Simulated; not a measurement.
# BaCr2As2 (I4/mmm): equation of state, part 2 of 4

Aim: the bulk modulus of BaCr2As2 (I4/mmm) from energies at several volumes around the relaxed one, with shape and atoms relaxed at each.

DFT PBE, scalar-relativistic, plane waves, PAW. Earlier steps stand in the parts before.

### 3 Volume × 1.020

input.yaml reads:

```yaml
crystal:
  lattice:
    - [4.1434563122, 0.0, 0.0]
    - [0.0, 4.1434563122, 0.0]
    - [0.0, 0.0, 13.0508755558]
  atoms:
    - { symbol: Ba, position: [0.0, 0.0, 0.0] }
    - { symbol: Cr, position: [0.0, 0.5, 0.25], spin: 2.88 }
    - { symbol: Cr, position: [0.5, 0.0, 0.25], spin: -2.88 }
    - { symbol: As, position: [0.0, 0.0, 0.3587024844] }
    - { symbol: As, position: [0.0, 0.0, 0.6412975156] }
    - { symbol: Ba, position: [0.5, 0.5, 0.5] }
    - { symbol: Cr, position: [0.5, 1.0, 0.75], spin: -2.88 }
    - { symbol: Cr, position: [1.0, 0.5, 0.75], spin: 2.88 }
    - { symbol: As, position: [0.5, 0.5, 0.8587024844] }
    - { symbol: As, position: [0.5, 0.5, 1.1412975156] }
basis:
  ecutwfc: 300
  ecutrho_ratio: 4
kpoints:
  mp_grid: { grid: [4, 4, 2] }
hamiltonian:
  xc: pbe
scf:
  occupations: { method: gaussian, width: 0.05 }
output:
  forces: true
  stress: true
  eigenvalues: true
  populations: true
magnetization:
  spin_polarized: true
relax:
  f_tol: 0.01
  max_steps: 40
  cell: { stress_tol: 0.1, fix: [volume] }
```

The run is started by

```sh
dft run input.yaml --threads 2 --pin off --max-ram 5120MiB --backend cpu --events-out ev --progress --plain --runs-dir out
```

What it wrote:

```text
Warning: basis.ecutwfc = 300 eV is below the records' recommended 420 eV, and the density's cutoff is lower with it unless basis.ecutrho_ratio is high enough to keep the records' density cutoff: compare with a run at a higher cutoff
Warning: basis.ecutrho_ratio = 4 (ecutrho = 1200 eV) is below the records' recommended 1680 eV
Warning: RAYON_NUM_THREADS=2 ignored (pool sized by the plan → 2); use --threads N
Engine: dft, aarch64-unknown-linux-gnu
Pseudopotentials: kind: paw
Pseudopotential: Ba, paw, valence charge 10, recommended cutoff 420 eV (normal), Ba.paw
Pseudopotential: Cr, paw, valence charge 14, recommended cutoff 420 eV (normal), Cr.paw
Pseudopotential: As, paw, valence charge 15, recommended cutoff 420 eV (normal), As.paw
Functional definition: PBE
  parameter kappa = 0.804
  parameter beta = 0.06672455060314922
  exchange = pbe_x(kappa = kappa, mu = beta*pi^2/3)
  correlation = pbe_c(beta = beta)
Crystal: 10 atoms, lattice volume = 224.060 Å³
Basis set: ecut = 300 eV, 2649 PW (Γ), exchange–correlation on 48×48×150 points (8 copies of the dense FFT grid, shifted against one another)
Bands: 89, of which v1, the nominal top of the filled ones, is band 68 counted from 1 (67 counted from 0)
Symmetry: 16 space group operations
Space group: P42/mmc (ITA 131), of the structure as read, at distance tolerance 6.1e-5 Å
Magnetic group: BNS 131.446 (UNI 1106), of the structure as read, at distance tolerance 6.1e-5 Å
k-points: 12 of 32
Non-local potential: Ba, projectors of the file, l = 0: 3, l = 1: 2, l = 2: 2, l = 3: 2
Non-local potential: Cr, projectors of the file, l = 0: 3, l = 1: 2, l = 2: 3, l = 3: 1
Non-local potential: As, projectors of the file, l = 0: 2, l = 1: 2, l = 2: 3, l = 3: 1
PAW form: soft (Blöchl's): semilocal exchange-correlation on the pseudo side does not see the compensation charge
PAW one-centre angular grid: Ba, 194 points (default); XC on 64 Gauss nodes
PAW one-centre angular grid: Cr, 590 points (default); XC on 64 Gauss nodes
PAW one-centre angular grid: As, 590 points (default); XC on 64 Gauss nodes
Initial density: superposition of atomic densities (chi_scale 0.1, normalization cell, long waves kept (reshape's long-wave potential 0.03 eV rms))
Starting moments: Σ|m| = 11.52 μB on 4 of 10 sites
Starting magnetic order: antiferromagnet; a translation exchanges its spin sublattices: spin-degenerate at every k-point
Initial wavefunctions: pseudopotential atomic-orbital guess
Functional: x = pbe(κ = 0.804, μ = 0.2195149727645171), c = pbe(β = 0.06672455060314922)
the translation (0.5, 0.5, 0.5) carries every atom to within crystal.symmetry.tolerance of an atom of its element with the starting moment reversed, but both spin channels are solved: the dense FFT box has an odd point count along it
SCF iter   1: F=—  HF=-44841.940677 eV  |F-HF|=—  |Δ(HF+E_count)|=         —  Δρ=4.94e-2 (↑4.94e-2 ↓4.94e-2)  dr2=3.30e1  dr2_m=1.88e-1  M=-0.000 μB ∫|m|=10.677 μB  β_m=0.30  ethr=3.10e-3  ⟨swp⟩=7.0  Hψ=8777  notcnv=0  defer=38
Mixer restart at iter 1: flushing history
preconditioner: auto → Kerker (q_TF=auto, 2.510 Å⁻¹)  [metal: Δε(μ)=0.044 eV  Ē_g=8.268 eV  σ=0.050 eV  W_gap=0.47  n_scr=66 (ndim 8)  ℏωp=19.2 eV  f_vac=0.000  D(μ)=7.42/eV (n_scr^D=58)]
spin=Collinear: Kerker preconditioning applied to the charge; magnetization (m = ρ↑ − ρ↓) channel mixes plain (no charge-response kernel on spin).
SCF iter   2: F=—  HF=-44839.720333 eV  |F-HF|=—  |Δ(HF+E_count)|=    2.22e0  Δρ=2.13e-2 (↑2.13e-2 ↓2.13e-2)  dr2=8.60e0  dr2_m=5.50e-2  M=0.000 μB ∫|m|=11.245 μB  β_m=0.39  ethr=3.10e-3  ⟨swp⟩=3.0  Hψ=4322  notcnv=0  defer=328
preconditioner: auto → Resta (q_TF=auto, 2.510 Å⁻¹)  ε∞=6.6  [insulator: Δε(μ)=0.066 eV  Ē_g=8.131 eV  σ=0.050 eV  W_gap=0.55  n_scr=66 (ndim 8)  ℏωp=19.2 eV  f_vac=0.000  D(μ)=8.27/eV (n_scr^D=66)  ε∞_Penn≈6.6]
spin=Collinear: Resta preconditioning applied to the charge; magnetization (m = ρ↑ − ρ↓) channel mixes plain (no charge-response kernel on spin).
SCF iter   3: F=—  HF=-44838.446210 eV  |F-HF|=—  |Δ(HF+E_count)|=    1.27e0  Δρ=1.31e-2 (↑1.31e-2 ↓1.31e-2)  dr2=1.00e0  dr2_m=1.51e-1  M=0.000 μB ∫|m|=11.711 μB  β_m=0.69  ethr=3.10e-3  ⟨swp⟩=2.5  Hψ=2930  notcnv=0  defer=340
SCF iter   4: F=—  HF=-44838.344253 eV  |F-HF|=—  |Δ(HF+E_count)|=   1.02e-1  Δρ=4.37e-3 (↑4.37e-3 ↓4.36e-3)  dr2=6.41e-2  dr2_m=2.82e-2  M=0.000 μB ∫|m|=12.156 μB  β_m=0.85  ethr=7.35e-4  ⟨swp⟩=2.2  Hψ=3736  notcnv=0  defer=344
SCF iter   5: F=—  HF=-44838.449898 eV  |F-HF|=—  |Δ(HF+E_count)|=         —  Δρ=6.63e-3 (↑6.60e-3 ↓6.63e-3)  dr2=3.43e-2  dr2_m=8.33e-2  M=-0.000 μB ∫|m|=12.902 μB  β_m=0.85  ethr=4.71e-5  ⟨swp⟩=2.1  Hψ=3546  notcnv=0  defer=344
SCF iter   6: F=—  HF=-44838.425771 eV  |F-HF|=—  |Δ(HF+E_count)|=   2.41e-2  Δρ=1.13e-3 (↑1.13e-3 ↓1.10e-3)  dr2=4.16e-3  dr2_m=1.82e-3  M=0.000 μB ∫|m|=13.025 μB  β_m=0.92  ethr=2.52e-5  ⟨swp⟩=2.4  Hψ=3558  notcnv=0  defer=344
SCF iter   7: F=—  HF=-44838.426529 eV  |F-HF|=—  |Δ(HF+E_count)|=   7.58e-4  Δρ=7.71e-4 (↑7.71e-4 ↓6.99e-4)  dr2=4.69e-3  dr2_m=2.90e-4  M=-0.001 μB ∫|m|=12.971 μB  β_m=0.93  ethr=3.06e-6  ⟨swp⟩=2.0  Hψ=3890  notcnv=0  defer=344
SCF iter   8: F=—  HF=-44838.425981 eV  |F-HF|=—  |Δ(HF+E_count)|=   5.47e-4  Δρ=2.58e-4 (↑2.58e-4 ↓8.68e-5)  dr2=1.59e-4  dr2_m=4.74e-5  M=0.002 μB ∫|m|=12.996 μB  β_m=0.77  ethr=3.06e-6  ⟨swp⟩=2.0  Hψ=2533  notcnv=0  defer=344
SCF iter   9: F=—  HF=-44838.425941 eV  |F-HF|=—  |Δ(HF+E_count)|=   3.99e-5  Δρ=2.20e-4 (↑1.12e-4 ↓2.20e-4)  dr2=8.79e-5  dr2_m=4.55e-5  M=-0.001 μB ∫|m|=12.998 μB  β_m=0.70  ethr=1.17e-7  ⟨swp⟩=2.0  Hψ=3613  notcnv=0  defer=344
SCF iter  10: F=—  HF=-44838.425942 eV  |F-HF|=—  |Δ(HF+E_count)|=   8.63e-7  Δρ=8.45e-5 (↑8.45e-5 ↓5.73e-5)  dr2=7.93e-6  dr2_m=9.03e-6  M=0.000 μB ∫|m|=12.998 μB  β_m=0.70  ethr=6.46e-8  ⟨swp⟩=2.0  Hψ=2623  notcnv=0  defer=344
SCF iter  11: F=—  HF=-44838.425942 eV  |F-HF|=—  |Δ(HF+E_count)|=   5.15e-7  Δρ=8.84e-6 (↑8.84e-6 ↓6.53e-6)  dr2=5.93e-7  dr2_m=3.05e-8  M=-0.000 μB ∫|m|=13.000 μB  β_m=0.80  ethr=5.83e-9  ⟨swp⟩=2.6  Hψ=3762  notcnv=0  defer=344
SCF iter  12: F=—  HF=-44838.425942 eV  |F-HF|=—  |Δ(HF+E_count)|=   3.02e-8  Δρ=1.83e-6 (↑1.67e-6 ↓1.83e-6)  dr2=3.57e-8  dr2_m=6.40e-10  M=0.000 μB ∫|m|=13.000 μB  β_m=0.90  ethr=4.36e-10  ⟨swp⟩=2.0  Hψ=2626  notcnv=0  defer=344
SCF iter  13: F=-44838.425942 eV  HF=-44838.425942 eV  |F-HF|=5.49e-9  |Δ(HF+E_count)|=   7.79e-9  Δρ=1.02e-6 (↑4.84e-7 ↓1.02e-6)  dr2=7.73e-9  dr2_m=2.23e-10  M=0.000 μB ∫|m|=13.000 μB  ethr=2.62e-11  ⟨swp⟩=9.8  Hψ=9810  notcnv=0
SCF 1 converged in 13 iterations: F = -44838.425942 eV  dr2 = 7.73e-9
relax step   1: F+E_penalty+E_count = -44838.42594185 eV  Δ(F+E_penalty+E_count) = +0.000e0 eV  max|allowed force component| = 8.880e-2 eV/Å  Δτ_max = 0.0000 Å  P = -1.059 GPa  Ω = 224.060 Å³  fix = [volume]  reactions: volume -1.059 GPa  (13 SCF iters, dr2 threshold 1.00e-7 eV, accepted)
[... 15 lines left out ...]
relax step   2: F+E_penalty+E_count = -44838.42796970 eV  Δ(F+E_penalty+E_count) = -2.028e-3 eV  max|allowed force component| = 1.923e-2 eV/Å  Δτ_max = 0.0093 Å  P = -0.939 GPa  Ω = 224.060 Å³  energy of the carried Pulay correction = +7.977e-15 eV  fix = [volume]  reactions: volume -0.939 GPa  (7 SCF iters, dr2 threshold 4.93e-7 eV, accepted)
[... 12 lines left out ...]
relax step   3: F+E_penalty+E_count = -44838.42807469 eV  Δ(F+E_penalty+E_count) = -1.050e-4 eV  max|allowed force component| = 2.483e-4 eV/Å  Δτ_max = 0.0025 Å  P = -0.903 GPa  Ω = 224.060 Å³  energy of the carried Pulay correction = +1.556e-13 eV  fix = [volume]  reactions: volume -0.903 GPa  (7 SCF iters, dr2 threshold 2.31e-8 eV, accepted)
[... 14 lines left out ...]
relax step   4: F+E_penalty+E_count = -44838.42670563 eV  Δ(F+E_penalty+E_count) = +1.369e-3 eV  max|allowed force component| = 1.131e-3 eV/Å  Δτ_max = 0.0000 Å  P = -0.898 GPa  Ω = 224.060 Å³  fix = [volume]  reactions: volume -0.898 GPa  stress off target by 1.63e-1 GPa on what of the cell is left free  SCF on the basis re-selected at this cell (its energy is not comparable with the rows above)  (7 SCF iters)
[... 15 lines left out ...]
relax step   5: F+E_penalty+E_count = -44838.42636674 eV  Δ(F+E_penalty+E_count) = +3.389e-4 eV  max|allowed force component| = 6.734e-3 eV/Å  Δτ_max = 0.0008 Å  P = -0.899 GPa  Ω = 224.060 Å³  energy of the carried Pulay correction = -5.591e-4 eV  fix = [volume]  reactions: volume -0.899 GPa  (7 SCF iters, dr2 threshold 6.66e-8 eV, accepted)
[... 13 lines left out ...]
relax step   6: F+E_penalty+E_count = -44838.43946164 eV  Δ(F+E_penalty+E_count) = -1.309e-2 eV  max|allowed force component| = 7.806e-3 eV/Å  Δτ_max = 0.0000 Å  P = -0.884 GPa  Ω = 224.060 Å³  fix = [volume]  reactions: volume -0.884 GPa  stress off target by 8.99e-2 GPa on what of the cell is left free  SCF on the basis re-selected at this cell (its energy is not comparable with the rows above)  (8 SCF iters)
basis re-selected at this cell: Δ(F+E_penalty+E_count) = -1.309e-2 eV, ΔP = +0.015 GPa vs the last step (what re-selecting the basis moved, of the pressure what is left beyond the Pulay correction that the steps carried, after the strain that the cell walked since its last selection, with what the two solves' SCF thresholds leave and, on support functions, any second-order correction that the steps lacked; it is no measure of the basis error at this ecutwfc). This SCF's stress stands 8.99e-2 GPa from its target on what of the cell is left free (relax.cell.stress_tol is 1.00e-1 GPa) and its largest allowed force component is 7.81e-3 eV/Å (relax.f_tol is 1.00e-2 eV/Å): within both
SCF converged after 8 iterations
Magnetization: -0.0000 μB (68.0000 up, 68.0000 down)
Absolute magnetization: 12.9896 μB (∫|ρ↑−ρ↓|, with the PAW one-centre terms)
Spin contamination: 5.7123 ħ² per cell (⟨S²⟩ above its minimum at these occupations)
Per-site moments (μB) at R_I (Å): [(1.4619092234661157e-9, 1.4307726161597893), (2.6772892863027002, 1.0332590208136836), (-2.677289376164096, 1.0332590208136836), (-1.0131357004692587e-9, 1.033259020813684), (-1.013135935316224e-9, 1.033259020813684), (1.46190850300734e-9, 1.4307726161597887), (-2.677289376164096, 1.0332590208136834), (2.6772892863027, 1.0332590208136834), (-1.0131360364666221e-9, 1.0332590208136834), (-1.013135890548018e-9, 1.0332590208136836)]
Free energy (F): -44838.439462 eV
Harris-Foulkes:  -44838.439462 eV  (|F-HF|=6.55e-11)
Internal energy: -44838.435477 eV  (E = F + TS)
E sigma→0 (E₀):  -44838.437469 eV
Entropy (-TS):   -0.003985 eV (-0.398 meV/atom)
Fermi energy:    11.336876 eV
--- Per-component energies (eV) ---
  E_band       = -1908.771707
  E_kinetic    = 2123.598344
  E_local      = -17212.532414  (includes V_loc(G=0)·N_el)
  E_nonlocal   = -2218.260693
  E_hartree    = 8429.313317
  E_xc         = -1209.793463
  E_vxc        = -1298.338343  (∫ρ·V_xc dr)
  E_paw        = -22604.988466  (= ΣΔE_a)
  E_vpaw       = -161.873513  (= ΣTr[D̂ρ^β])
  E_aug_tail   = 0.007403  (compensation charges beyond the density's cutoff)
  E_ewald      = -12145.779504
  E_smearing   = -0.003985  (= −TS)
  E_closure    = 0.000000  (closes the sum)
  Σ components = -44838.439462   (vs F -44838.439462, Δ=0.00e0)
--- Forces (eV/Å), atoms counted from 1 ---
  atom   1  Ba    -0.00000000     0.00000000    -0.00000000
  atom   2  Cr     0.00000000    -0.00000000    -0.00000000
  atom   3  Cr    -0.00000000     0.00000000    -0.00000000
  atom   4  As    -0.00000000    -0.00000000    -0.00780607
  atom   5  As     0.00000000     0.00000000     0.00780607
  atom   6  Ba     0.00000000     0.00000000     0.00000000
  atom   7  Cr     0.00000000    -0.00000000    -0.00000000
  atom   8  Cr    -0.00000000     0.00000000    -0.00000000
  atom   9  As    -0.00000000    -0.00000000    -0.00780607
  atom  10  As     0.00000000     0.00000000     0.00780607
  max |Σ_I F_I| component: 2.60e-17 eV/Å
--- Stress (GPa, compression-positive) ---
       -0.839321       0.000000      -0.000000
        0.000000      -0.839321      -0.000000
       -0.000000      -0.000000      -0.974213
  P = ⅓ Tr σ = -0.8843 GPa (-8.843 kbar)
--- Band table (eV; the first three rows and the last of 24) ---
  k-point 0 ↑: bands = ["-61.3199", "-61.3199", "-58.4630", "-58.4630", "-32.6992", "-32.6977", "-32.6467", "-32.6467", "-32.6446", "-32.6446", "-29.8908", "-29.8908", "-29.8892", "-29.8892", "-29.7572", "-29.7561", "-23.9602", "-23.9602", "-23.9596", "-23.9596", "-23.9569", "-23.9551", "-23.9534", "-23.9529", "-23.9511", "-23.9511", "-23.9504", "-23.9504", "-23.9291", "-23.9288", "-23.9270", "-23.9270", "-23.9215", "-23.9198", "-23.9195", "-23.9182", "-16.6512", "-16.6511", "-2.1935", "-2.0670", "-1.7339", "-1.7339", "-1.7087", "-1.7087", "-0.3041", "0.3639", "0.5154", "1.1233", "6.5771", "7.2770", "7.8523", "8.2592", "8.2592", "8.3274", "8.3779", "8.3779", "9.1556", "9.1556", "9.3215", "9.3215", "9.5637", "9.5688", "10.0550", "10.6518", "10.6940", "11.5965", "11.8827", "11.9374", "11.9374", "12.1062", "12.1062", "12.2744", "12.4392", "12.8541", "13.2383", "13.4904", "13.5016", "13.5512", "13.8899", "14.3661", "14.3661", "14.4479", "14.4479", "15.1198", "15.4969", "15.7354", "15.7708", "16.0426", "16.1122"]
[... 3 lines left out ...]
--- Relaxed structure (4 steps of the walk, 4 accepted, 2 SCFs on fresh bases) ---
  F+E_penalty+E_count = -44838.43946164 eV   max|allowed force component| = 7.806e-3 eV/Å   (the final SCF, on the basis selected at the relaxed cell)
  cell:  # Å, volume = 224.0604 Å³
    - [4.149583331019371, 5.255429107999359e-34, 3.645953943674555e-33]
    - [5.255429107999359e-34, 4.149583331019371, 1.3138572769998398e-34]
    - [1.1483864584494766e-32, 4.138329579998114e-34, 13.012363773012195]
  atoms:
    - { symbol: Ba, position: [-2.7236237371216097e-35, 5.85600097206048e-35, -4.153752626978614e-21] }
    - { symbol: Cr, position: [-3.9422924457305305e-34, 0.5, 0.25] }
    - { symbol: Cr, position: [0.5, 1.813857831513347e-35, 0.25] }
    - { symbol: As, position: [8.801363835982435e-35, 6.518267883015924e-36, 0.357853558627317] }
    - { symbol: As, position: [3.901417095948802e-34, 6.518267883015929e-36, 0.6421464413726831] }
    - { symbol: Ba, position: [0.5, 0.5, 0.5] }
    - { symbol: Cr, position: [0.5, 1.0, 0.7500000000000001] }
    - { symbol: Cr, position: [1.0, 0.5, 0.7500000000000001] }
    - { symbol: As, position: [0.5, 0.5, 0.8578535586273168] }
    - { symbol: As, position: [0.5, 0.5, 1.1421464413726832] }
--- Löwdin populations: 10 sites ---
  site symbol       q [e]    m [muB]
     0     Ba      8.3561    -0.0000
     1     Cr     13.6465     3.0800
     2     Cr     13.6465    -3.0800
     3     As     15.8604    -0.0000
     4     As     15.8604    -0.0000
     5     Ba      8.3561    -0.0000
     6     Cr     13.6465    -3.0800
     7     Cr     13.6465     3.0800
     8     As     15.8604    -0.0000
     9     As     15.8604    -0.0000
  spilling = 0.009264 (of n_electrons = 136.000000)
```

It took 60 s on 2 threads of Arm Neoverse V2, shared host; peak memory 0.68 GiB.

The steps of the relaxation:

```csv
step,energy from step 1 (meV/atom),largest force component (eV/Å),pressure (GPa),volume (Å³/atom)
1,0.0,0.089,-1.06,22.406
2,-0.2,0.019,-0.94,22.406
3,-0.2,0.000,-0.90,22.406
4,-0.1,0.001,-0.90,22.406
5,0.0,0.007,-0.90,22.406
6,-1.4,0.008,-0.88,22.406
```

Step 1 is the start. Step 4 repeats a cell on a basis chosen anew, so the energy can jump there without a move. Step 6 repeats the geometry before it on a plane-wave basis chosen anew for the final cell, which shifts the energy by -1.3 meV/atom.

In short: volume 22.406 Å³/atom, pressure -0.88 GPa, metallic, moments in the atoms' spheres Cr 2.68, -2.68 μB.

[end of part 2 of 4]
